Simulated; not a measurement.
This input for zincblende-structured CuS was spoiled on purpose:

```yaml
crystal:
  lattice:
    - [0.0, 2.5823088565, 2.5823088565]
    - [2.5823088565, 0.0, 2.5823088565]
    - [2.5823088565, 2.5823088565, 0.0]
  atoms:
    - { symbol: Cu, position: [0.0, 0.0, 0.0], spin: 1.0 }
    - { symbol: S, position: [0.25, 0.25, 0.25] }
basis:
  ecutwfc: 500
  ecutrho_ratio: 4
kpoints:
  mp_grid: { grid: [12, 12, 12] }
hamiltonian:
  xc: r2scan
scf:
  occupations: { method: gaussian, width: 0.05 }
  max_iter: 3
output:
  forces: true
  stress: true
magnetization:
  spin_polarized: true
```

Launched as:
```sh
dft run input.yaml --threads 2 --pin off --max-ram 2662MiB --backend cpu --events-out ev --progress --plain --runs-dir out
```

**Question.** What is wrong with it?

**Answer.** Too few SCF iterations. Against the sound input: scf.max_iter: 3.

What the program printed:

SCF trace (energy estimate counted from the last row):
```
iteration  ΔE (eV)  density residual (eV)  M (μB)
        1   -1.328                 9.33e0   0.784
        2   -0.777                 3.00e0   0.277
        3    0.000                1.02e-1   0.409
```

```
Error: did not converge after 3 iterations: magnetization_residual = 3.39e-1 (threshold 1.00e-7), under the density mixer `broyden`, which `scf.mixing.algorithm: auto` chose by the deck's other keys (type `scf.mixing.algorithm: broyden` to keep it); raise `scf.max_iter`, which need not help a stalled SCF, or adjust the mixing (`scf.mixing`) or, under a smearing, its width (`scf.occupations.width`, in either direction: another width is another result); this SCF holds its density and magnetisation to the symmetry operations that it keeps, and cannot end on a state that breaks one of them: if the state sought breaks one, re-run with `crystal.symmetry.detect: false`, without `crystal.symmetry.time_reversal: true`, on a non-collinear deck whose state breaks time reversal, with `crystal.symmetry.time_reversal: false` beside it (there exact exchange or a DFT+U term alone can polarise the run; a …
```

The run ended without convergence. It ran for 5.2 s on 2 threads of Arm Neoverse V2, with other jobs on the host, peak memory 0.41 GiB. The run before the change (r²SCAN, 500 eV, 12×12×12 mesh) gave:

| run | P (GPa) | gap on the mesh (eV) | cell moment (μB) | largest force component (eV/Å) |
| --- | --- | --- | --- | --- |
| sound | 0.0 | metal | 0.00 | 0.000 |

The two runs also differ in their start: the sound one had the moments 0.05, 0.00 μB typed, and went on from the state of an earlier run.

This is a trial structure; measured cells of the compound in the Crystallography Open Database are in space groups Cmcm, P63/mmc.
